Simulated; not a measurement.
Level of theory: DFT PBE, scalar-relativistic, plane waves, PAW. Cutoff 420 eV, Γ-centred meshes of about 0.25 Å⁻¹ or finer for metals and 0.3 Å⁻¹ for insulators (2π included), Gaussian smearing. No spin polarisation.

These are static total energies at zero pressure.

Two relaxed structures of ZnCd2Te3:

A. Space group Cc (No. 9), monoclinic, a = 7.918 Å, b = 13.743 Å, c = 7.903 Å, β = 109.3°. Zn is surrounded by 4 Te at 2.68–2.70 Å; around Cd on its first site lie 4 Te at 2.86–2.87 Å; Cd on its second site is surrounded by 4 Te at 2.85–2.87 Å; Te on its first site has 1 Zn at 2.68 Å and 3 Cd at 2.86 Å; Te on its second site has 2 Zn at 2.69–2.70 Å and 2 Cd at 2.87 Å; 1 more site not described.

B. Space group P3m1 (No. 156), trigonal, a = 4.572 Å, c = 11.256 Å. Zn is surrounded by 4 Te at 2.68–2.76 Å; around Cd on its first site lie 4 Te at 2.84–2.86 Å; Cd on its second site has 4 Te at 2.83–2.85 Å; Te on its first site has 4 Cd at 2.84–2.85 Å; Te on its second site is surrounded by 3 Zn at 2.76 Å and 1 Cd at 2.86 Å; 1 more site not described.

Problem. Which form is favoured at zero pressure, and by what margin per atom?

Solution. A is lower, by 11 meV/atom. A has Zn and Cd ordered on zinc blende sites, space group Cc (No. 9), 33.8 Å³/atom and a gap of 0.70 eV on its mesh; B has Zn and Cd ordered on zinc blende sites, space group P3m1 (No. 156), 34.0 Å³/atom and a gap of 0.58 eV. Both come from trial cells of a structure search.

Spin–orbit coupling, which can matter for Te, is left out. Kohn–Sham gaps at this level usually fall short of measured ones. The missing spin–orbit coupling can work the other way here. With atoms moved at random, A came back. B had no clear such test and can be a saddle point.

Run times: of two of the runs behind this (PBE cell relaxation; inputs of 6 to 12 atoms), the shorter needed 7.9 min of wall time and the longer 11 min, on one thread of Arm Neoverse V2. Launch command: `dft run input.yaml --threads 1 --pin off --max-ram 2560MiB --backend cpu --events-out ev --progress --plain --runs-dir out`. The hosts were shared, and the program was a development build.
